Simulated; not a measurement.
## O-17 NMR of the central transition in Ca2ThSi8O20

Cell: a COD entry whose atoms were relaxed with PBE, the cell held.

Space group I422 (No. 97); a = 7.4830, c = 14.8930 Å.

```csv
site,Wyckoff,site symmetry,x,y,z
Ca,4c,222.,0.5000,0.0000,0.0000
Th,2a,422,0.0000,0.0000,0.0000
Si,16k,1,0.3319,0.2520,0.1461
O12,8j,..2,0.7952,0.2952,0.2500
O16,16k,1,0.2562,0.1024,0.0804
O24,16k,1,0.2526,0.4516,0.1239
```

One atom of each set is listed; the run and its k-mesh use a cell of 31 atoms with edges of 9.13, 9.13, 9.13 Å.

All values are calculated (DFT, r2SCAN, plane waves and PAW, scalar-relativistic, 500 eV cutoff, Γ-centred 4×4×4 k-points, Fermi–Dirac smearing 0.02 eV), not measured.

O-17 has I = 5/2 and Q = -25.58 mb (Pyykkö 2018); at 28.2 T its Larmor frequency is ν₀ = 162.8 MHz. Only the quadrupole interaction is simulated: positions count from each site's isotropic chemical shift, and J coupling is left out, as are shift anisotropy and dipolar coupling, which fast spinning averages.

The O sites: O12 (4 atoms; 2 Si at 1.61 Å, angle 176°); O16 (8 atoms; 1 Si at 1.59 Å; also 1 Ca at 2.31 Å, 1 Th at 2.39 Å); O24 (8 atoms; 2 Si at 1.64–1.65 Å, angle 149°; also 1 Ca at 2.67 Å).

Fitted components of the simulated spectrum:

```
component  |C_Q| (MHz)     η
        A         3.13  0.19
        B         5.42  0.39
        C         6.17  0.02
```

(1) Which site most likely gives which component?

Results:

(1) By the calculation, A is O16, B is O24, C is O12. At O16 V_zz points along its bond to Si (within 1°). At O24 V_zz runs parallel to the line that joins its two neighbours (within 2°). At O12 V_zz points along the line of its two bonds (within 3°). Like point charges on the first shell alone (each adding as 1/d³) would give the same order, so the shape of the shell goes a long way to explain it.

The largest force is 0.5 eV/Å, so the atoms aren't at the calculated equilibrium and relaxing them would move these values.

Hardware: 1 thread of Intel Xeon 6975P-C (Granite Rapids) (x86_64; 16 cores open to the job, memory cap 3.0 GiB, no GPU), a shared host with a load of 0.4 a core. Wall time 1.9 min, CPU time 1.9 min, peak memory 2.4 GiB.
